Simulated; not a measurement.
This input for Gd2SeO2 (Ce2O2S-type structure) was spoiled on purpose:

```yaml
crystal:
  lattice:
    - [2.73314055, 0.0, 0.0]
    - [-1.36657027, 2.36696915, 0.0]
    - [0.0, 0.0, 4.83724789]
  atoms:
    - { symbol: Gd, position: [0.3333333333333, 0.6666666666667, 0.2899499212], spin: 7.0, spin_axis: [0.0, 0.0, 1.0] }
    - { symbol: Gd, position: [0.6666666666667, 0.3333333333333, 0.7100500788], spin: 7.0, spin_axis: [0.0, 0.0, 1.0] }
    - { symbol: O, position: [0.3333333333333, 0.6666666666667, 0.6254005942] }
    - { symbol: O, position: [0.6666666666667, 0.3333333333333, 0.3745994058] }
    - { symbol: Se, position: [0.0, 0.0, 0.0] }
basis:
  ecutwfc: 420
  ecutrho_ratio: 4
kpoints:
  mp_grid: { grid: [8, 8, 4] }
hamiltonian:
  xc: pbe
scf:
  occupations: { method: gaussian, width: 0.05 }
  max_iter: 75
output:
  forces: true
  stress: true
magnetization:
  noncollinear: true
  spin_orbit: true
```

Launched as:
```sh
dft run input.yaml --threads 4 --pin off --max-ram 8192MiB --backend cpu --events-out ev --progress --plain --runs-dir out
```

What the program printed:

```
Warning: output.stress: scf.convergence.dr2_threshold = 1e-7 eV (the SCF's general default) is looser than the 5e-10 eV advised for a printed stress (1e-10 eV for each atom of the cell: 5). What an SCF threshold leaves in a stress goes as its square root, and in the free energy as the threshold itself, and one threshold admits the most on a small cell: of the crystals measured, under no hybrid fun
```

```
SCF iter   1: F=—  HF=-25222.278353 eV  |F-HF|=—  |Δ(HF+E_count)|=         —  Δρ=3.40e-1  dr2=4.97e0  dr2_m=8.30e0  |M|=9.52e0 ∫|m|=9.82e0 μB
SCF iter   2: F=—  HF=-25223.815892 eV  |F-HF|=—  |Δ(HF+E_count)|=    1.54e0  Δρ=1.00e-1  dr2=2.44e0  dr2_m=1.07e-1  |M|=8.46e0 ∫|m|=9.00e0 μB
SCF iter   3: F=—  HF=-25224.420038 eV  |F-HF|=—  |Δ(HF+E_count)|=   6.04e-1  Δρ=8.51e-2  dr2=1.18e0  dr2_m=4.16e-2  |M|=8.48e0 ∫|m|=9.05e0 μB
SCF iter   4: F=—  HF=-25224.604242 eV  |F-HF|=—  |Δ(HF+E_count)|=   1.84e-1  Δρ=3.72e-2  dr2=3.43e-1  dr2_m=3.89e-2  |M|=8.33e0 ∫|m|=8.93e0 μB
SCF iter   5: F=—  HF=-25224.782095 eV  |F-HF|=—  |Δ(HF+E_count)|=   1.78e-1  Δρ=2.24e-2  dr2=1.15e-1  dr2_m=1.28e-2  |M|=8.36e0 ∫|m|=8.97e0 μB
SCF iter   6: F=—  HF=-25224.904928 eV  |F-HF|=—  |Δ(HF+E_count)|=   1.23e-1  Δρ=1.08e-2  dr2=9.76e-3  dr2_m=8.45e-3  |M|=8.34e0 ∫|m|=8.99e0 μB
SCF iter   7: F=—  HF=-25224.921299 eV  |F-HF|=—  |Δ(HF+E_count)|=   1.64e-2  Δρ=9.28e-3  dr2=1.97e-2  dr2_m=2.63e-3  |M|=8.39e0 ∫|m|=9.04e0 μB
SCF iter   8: F=—  HF=-25224.937937 eV  |F-HF|=—  |Δ(HF+E_count)|=   1.66e-2  Δρ=7.59e-3  dr2=1.36e-2  dr2_m=8.25e-4  |M|=8.42e0 ∫|m|=9.07e0 μB
...
SCF iter  18: F=-25224.972366 eV  HF=-25224.972366 eV  |F-HF|=9.59e-9  |Δ(HF+E_count)|=   7.48e-8  Δρ=8.54e-6  dr2=1.37e-8  dr2_m=6.51e-9  |M|=8.71e0 ∫|m|=9.34e0 μB
SCF 1, on 78 bands, converged in 18 iterations: F = -25224.972366 eV; the run's SCF on all bands comes behind
SCF iter   1: F=—  HF=-25224.972366 eV  |F-HF|=—  |Δ(HF+E_count)|=         —  Δρ=8.90e-6  dr2=1.40e-8  dr2_m=6.64e-9  |M|=8.71e0 ∫|m|=9.34e0 μB
SCF iter   2: F=-25224.972366 eV  HF=-25224.972366 eV  |F-HF|=8.91e-9  |Δ(HF+E_count)|=   5.88e-7  Δρ=7.64e-6  dr2=3.53e-9  dr2_m=6.40e-9  |M|=8.71e0 ∫|m|=9.34e0 μB
```

```
SCF 2 converged in 2 iterations: F = -25224.972366 eV  dr2 = 3.53e-9
SCF converged after 20 iterations (18 of them on 78 bands)
Magnetization: |M| = 8.7124 μB,  M = (+0.0000,  0.0000, +8.7124) μB
Absolute magnetization: 9.3305 μB (∫|m|, with the PAW one-centre terms)
  site 0: m = (+0.0000,  0.0000, +3.9894) μB, |m| = 3.9894 μB  (R = 0.67 Å)
  site 1: m = (+0.0000,  0.0000, +3.9894) μB, |m| = 3.9894 μB  (R = 0.67 Å)
  site 2: m = ( 0.0000, +0.0000, -0.0313) μB, |m| = 0.0313 μB  (R = 0.67 Å)
  site 3: m = ( 0.0000, +0.0000, -0.0313) μB, |m| = 0.0313 μB  (R = 0.67 Å)
  site 4: m = ( 0.0000, +0.0000, -0.1069) μB, |m| = 0.1069 μB  (R = 0.87 Å)
Free energy (F): -25224.972366 eV
E sigma→0 (E₀):  -25224.968657 eV
Entropy (-TS):   -0.007418 eV (-1.484 meV/atom)
Fermi energy:    41.229627 eV
--- Forces (eV/Å), atoms counted from 1 ---
  atom   1  Gd     0.00000000     0.00000000   -23.25186054
  atom   2  Gd     0.00000000     0.00000000    23.25186054
  atom   3  O      0.00000000     0.00000000     4.84323048
  atom   4  O      0.00000000     0.00000000    -4.84323048
  atom   5  Se     0.00000000     0.00000000     0.00000000
--- Stress (GPa, compression-positive) ---
      855.156503       0.000000       0.000000
        0.000000     855.156503       0.000000
        0.000000       0.000000     886.574484
  P = ⅓ Tr σ = 865.6292 GPa (8656.292 kbar)
```

Problem. What is wrong with it?

Solution. A lattice far too small. Against the sound input: crystal.lattice: [[2.73314055, 0.0, 0.0], [-1.36657027, 2.36696915, 0.0], [0.0, 0.0, 4.83724789]] (the cap on iterations is only a precaution).

The run converged all the same; its pressure of 866 GPa shows the fault against the sound run's. Its energy lies 14837 meV/atom from the sound one. It ran for 35 s on 4 threads of Arm Neoverse V1, on a shared host, peak memory 0.81 GiB. The run before the change (PBE with spin–orbit coupling, 420 eV, 8×8×4 mesh) gave:

```tsv
run	P (GPa)	gap on the mesh (eV)	cell moment (μB)	largest force component (eV/Å)
sound	0.0	1.13	13.90	0.001
spoiled	865.6	metal	8.71	23.252
```

The two runs also differ in their start: the sound one had the moments 7.26, 7.26, 0.00, 0.00, 0.00 μB typed, and went on from the state of an earlier run.

The start was a prototype's sites filled with these elements; the Crystallography Open Database holds the compound in this structure.

Of that run: Semilocal functionals without a U place occupied f levels too high and empty ones too low, so gaps that touch them come out too small. No antiparallel order was tried.
